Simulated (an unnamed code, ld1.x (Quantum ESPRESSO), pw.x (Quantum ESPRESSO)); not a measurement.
**From atom to crystal: PAW potential for Ni (Z = 28)**

* Element: nickel (Ni)
* Generator: ld1.x (Quantum ESPRESSO) 7.5
* Type: PAW
* Functional: PBEsol
* Relativity: scalar-relativistic
* Frozen core: [Ne]
* Valence charge: 18
* Reference configuration: 3s2 3p6 3d8 4s1.75 4p0 (charge +0.25)
* Partial waves: 3s (bound): rcut 1.00, rcutus 1.10 bohr; 4s (bound): rcut 1.00, rcutus 1.10 bohr; 3p (bound): rcut 1.10, rcutus 1.20 bohr; 4p (bound, empty): rcut 1.10, rcutus 1.20 bohr; 3d (bound): rcut 1.70, rcutus 1.85 bohr; 3d channel at 1.75 Ry: rcut 1.70, rcutus 1.85 bohr
* Local potential: all-electron potential smoothed inside 1.60 bohr (lloc = -1)
* Core correction: none
* Augmentation charge: BESSEL, radius 0.90 bohr

Crystal test: bcc Ni in pw.x 7.5, no spin, 17³ k-points, Fermi–Dirac smearing 0.01 Ry, cutoffs 120/900 Ry. The reference is all-electron LAPW (unnamed code) with the same functional, mesh and smearing; V0 and B0 come from Birch–Murnaghan fits to the pressures at five volumes. Errors are pseudo minus all-electron; Δ is the rms difference of the E(V) curves that follow from these fits, minima aligned, over ±6 % about the mean V0. Mesh and smearing are coarse, so the numbers serve the comparison and aren't converged zero-temperature values; the lattice is a test structure that the element need not adopt. Spin polarisation and strong correlation are left out, which matters for this element.

All-electron: a0 = 2.754 Å (V0 = 10.44 Å³/atom), B0 = 224.2 GPa.

Q: How far does the potential miss the all-electron equation of state?

A: mean pressure error (GPa): +2.13; a0 (Å): 2.762; a0 error (%): +0.31; B0 error (%): -0.4; Δ (meV/atom): 4.8.

```json
{"V (Å³/atom)": "9.942", "P all-electron (GPa)": "12.33", "P pseudo (GPa)": "14.96"}
{"V (Å³/atom)": "10.203", "P all-electron (GPa)": "5.42", "P pseudo (GPa)": "7.81"}
{"V (Å³/atom)": "10.465", "P all-electron (GPa)": "-0.55", "P pseudo (GPa)": "1.50"}
{"V (Å³/atom)": "10.727", "P all-electron (GPa)": "-5.70", "P pseudo (GPa)": "-3.83"}
{"V (Å³/atom)": "10.988", "P all-electron (GPa)": "-10.14", "P pseudo (GPa)": "-8.46"}
```

Q: At the middle volume, how do free energy and pressure move when the wave cutoff is lowered (ecutrho held at 900 Ry)?

A:

| cutoff (Ry) | shift of F (meV/atom) | shift of P (GPa) |
| --- | --- | --- |
| 54 | +498.5 | -17.71 |
| 72 | +139.7 | -6.01 |
| 96 | +9.3 | -1.01 |

The run at the middle volume (165 k-points, 13 iterations) took about 48 s on one core of a shared host (Neoverse-V2, 96 threads, 742 GiB, load 27).
